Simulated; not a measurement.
These are results of DFT PBE, scalar-relativistic, plane waves, PAW, not measurements. All cells share a 420 eV cutoff and Γ-centred k meshes spaced about 0.3 Å⁻¹ or finer (0.25 for metals, 2π included). Collinear spin in cells that started with moments and kept them past the coarse steps, no spin elsewhere.

All energies are static (0 K, no zero-point motion). All come from trial cells, and lower structures may exist.

Question: Order these relaxed structures of GaO₃ by energy, lowest first, with the energy over the lowest of them.
A.

```cif
data_structure
_symmetry_space_group_name_H-M 'C2/c'
_symmetry_Int_Tables_number 15
_cell_length_a 8.7146
_cell_length_b 5.2655
_cell_length_c 5.2687
_cell_angle_alpha 90.000
_cell_angle_beta 125.697
_cell_angle_gamma 90.000
_cell_volume 196.34
loop_
_atom_site_label
_atom_site_type_symbol
_atom_site_symmetry_multiplicity
_atom_site_Wyckoff_symbol
_atom_site_fract_x
_atom_site_fract_y
_atom_site_fract_z
_atom_site_occupancy
Ga1 Ga 4 d 0.75000 0.75000 0.50000 1
O1 O 8 f 0.74259 0.16066 0.40356 1
O2 O 4 e 0.00000 0.76338 0.75000 1
```

B.

```cif
data_structure
_symmetry_space_group_name_H-M 'C2/m'
_symmetry_Int_Tables_number 12
_cell_length_a 4.0555
_cell_length_b 4.2195
_cell_length_c 4.7545
_cell_angle_alpha 90.000
_cell_angle_beta 99.782
_cell_angle_gamma 90.000
_cell_volume 80.18
loop_
_atom_site_label
_atom_site_type_symbol
_atom_site_symmetry_multiplicity
_atom_site_Wyckoff_symbol
_atom_site_fract_x
_atom_site_fract_y
_atom_site_fract_z
_atom_site_occupancy
Ga1 Ga 2 b 0.50000 0.00000 0.00000 1
O1 O 2 a 0.00000 0.00000 0.00000 1
O2 O 4 i 0.62890 0.00000 0.43259 1
```

C.

```cif
data_structure
_symmetry_space_group_name_H-M 'P2_1/m'
_symmetry_Int_Tables_number 11
_cell_length_a 3.8831
_cell_length_b 3.1259
_cell_length_c 8.3116
_cell_angle_alpha 90.000
_cell_angle_beta 102.235
_cell_angle_gamma 90.000
_cell_volume 98.60
loop_
_atom_site_label
_atom_site_type_symbol
_atom_site_symmetry_multiplicity
_atom_site_Wyckoff_symbol
_atom_site_fract_x
_atom_site_fract_y
_atom_site_fract_z
_atom_site_occupancy
Ga1 Ga 2 e 0.19852 0.25000 0.89074 1
O1 O 2 e 0.10418 0.25000 0.41062 1
O2 O 2 e 0.27617 0.75000 0.05440 1
O3 O 2 e 0.13607 0.75000 0.73247 1
```

Answer: C (0 meV/atom), B (111 meV/atom), A (123 meV/atom). Forms: C P2_1/m, moments up to 0.5 μB; B C2/m, no spin; A C2/c, moments up to 0.3 μB. Counting O atoms around Ga (those within 1.25 times the shortest such distance or 1.15 times the sum of covalent radii; a plus sign parts nearer from farther groups): C has Ga 6; B has Ga 6; A has Ga 2+4. C holds O–O pairs (shortest 1.35 Å, as in superoxide); B holds O–O pairs (shortest 1.32 Å, as in superoxide); A holds O–O pairs (shortest 1.33 Å, as in superoxide).

The k mesh leaves some 4 meV/atom of noise in the energy of each metallic cell. No dispersion correction is applied, so the spacing and binding between layers, chains or molecules are poorly described (P2_1/m), and this can change margins and order among such cells. In C2/m an odd number of electrons in the primitive cell allows no gap without spin; a larger cell or a magnetic state could open one. A magnetic state wasn't ruled out in cells without spin, among them C2/m. Another magnetic order may lie lower. Cells relaxed within their symmetry can be saddle points. Some structure types and database cells were kept out of the candidates from the start, so a known form may be missing.

Run times: 6 of the runs behind this (inputs of 4 to 8 atoms; 2 unconverged or failed) lasted 76 s to 30 min of wall time each (median 1.8 min), on one thread of Intel Xeon at 2.7 GHz. Launch command: `dft run input.yaml --threads 1 --pin off --max-ram 2560MiB --backend cpu --events-out ev --progress --plain --runs-dir out`. The hosts were shared, and the program was a development build.
